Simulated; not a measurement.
## Charge transition levels of H started in the widest void in bixbyite In2O3 (first site at 0.612, 0.613, 0.620 in fractions of the cell)

Supercell of 81 atoms (a = 10.161 Å, b = 10.161 Å, c = 10.161 Å, α = 90.00°, β = 90.00°, γ = 90.00°), the single k point (¼, ¼, ¼) without its symmetry partners, the program with PAW and plane waves, without spin–orbit coupling. Each charge state was relaxed with PBEsol; other functionals are single points on PBEsol atoms unless said otherwise; where several starts ran, each row takes the lowest. The valence top and gap of the host come from its small cell on a dense mesh, with the band extrema sought between the mesh points, lined up by the mean potential. Energies hold the monopole and alignment terms (assumed dielectric constant 9) and put the Fermi level at the host's valence top.

PBEsol (host gap 1.04 eV):

```csv
charge,energy less that of q = +1 (eV),moment (μB),nearest atoms to the placed atom or the middle of the vacant sites (Å)
+1,0.000,0 (no spin),"O 1.01, O 1.73, In 2.26, O 2.56, O 2.58, In 2.59"
0,4.079,1.0,"In 2.32, In 2.32, O 2.32, O 2.32, In 2.32, O 2.32"
```

Where do the PBEsol transition levels lie? A level (q/q′) is [E(q′) − E(q)]/(q − q′).

Among the charges computed, from the valence top: (+1/0) at 4.08 eV, above the gap.

With a host gap of 2.59 eV, estimate where HSE06 (atoms relaxed with HSE06) puts the levels of the charges +1, 0.

Among the charges computed, from the valence top: (+1/0) at 5.29 eV, above the gap.

HSE06 (atoms relaxed with HSE06) (host gap 2.59 eV):

| charge | energy less that of q = +1 (eV) | moment (μB) | nearest atoms to the placed atom or the middle of the vacant sites (Å) |
| --- | --- | --- | --- |
| +1 | 0.000 | 0 (no spin) | O 0.98, O 1.78, In 2.27, O 2.57, In 2.57, O 2.58 |
| 0 | 5.288 | 1.0 | O 2.31, O 2.31, O 2.31, In 2.33, In 2.33, In 2.33 |

A level within a few tenths of an eV of an edge may be shallow, or near the edge only because that functional's gap is too small. A cell of this size at one k point can't place a shallow carrier.

Semilocal functionals tend to spread a hole or an electron that a hybrid traps.

Each state relaxed from few starts and may have missed a lower structure; the structure can change with the charge, also beyond the atoms listed.

A level outside the gap means that one of its two charge states isn't stable for a Fermi level in the gap, in this cell.

Hydrogen acts as a donor here: with both functionals, the proton is favoured over the computed neutral state for every Fermi level in the gap. The reason is chemical. H⁺ binds to an oxide ion's lone pair as a hydroxyl, with an O–H distance of 0.98 Å in HSE06, and a second oxygen at 1.78 Å suggests a hydrogen bond. The neutral state has no such bond; its nearest listed neighbours are at 2.31 Å, and with its moment of 1.0 μB this points to a hydrogen atom held in the void, its 1s shell half filled.

The (+1/0) level therefore compares two different bonding states and isn't the ionization energy of a shallow donor. Its position far above the conduction-band edge suggests that the neutral row is a metastable minimum, since a hydroxyl that gives its electron to the In 5s-derived conduction band should lie much lower. Without the negative charge state, the results can't show whether hydride formation would limit the donor behaviour in n-type material.

Wall times, where recorded: PBEsol single point (5 runs), 1.5 to 18 s each on 7 to 8 threads, plus one NVIDIA GB300 GPU for 4 of the runs; PBEsol relaxation (2 runs, 81 atoms), 5 to 11 s each on one NVIDIA GB200 GPU, with 8 threads; HSE06 single point (4 runs), 2.8 to 25 s each on one NVIDIA GB300 GPU, with 8 threads; HSE06 relaxation (4 runs, 80 to 81 atoms), 36 to 66 s each on one NVIDIA GB200 or GB300 GPU, with 8 threads. They ran on 7 to 8 threads of Arm Neoverse V2, plus one NVIDIA GB200 or GB300 GPU for 14 of the runs. Launch command of the longest: `dft run in.yaml --threads 8 --pin off --max-ram 118750MiB --runs-dir r --events-out ev --progress --plain --backend cuda --devices 0, --max-vram 170GiB`. Each time covers all that its run computed. The machines were shared with other jobs. The program was a development build.
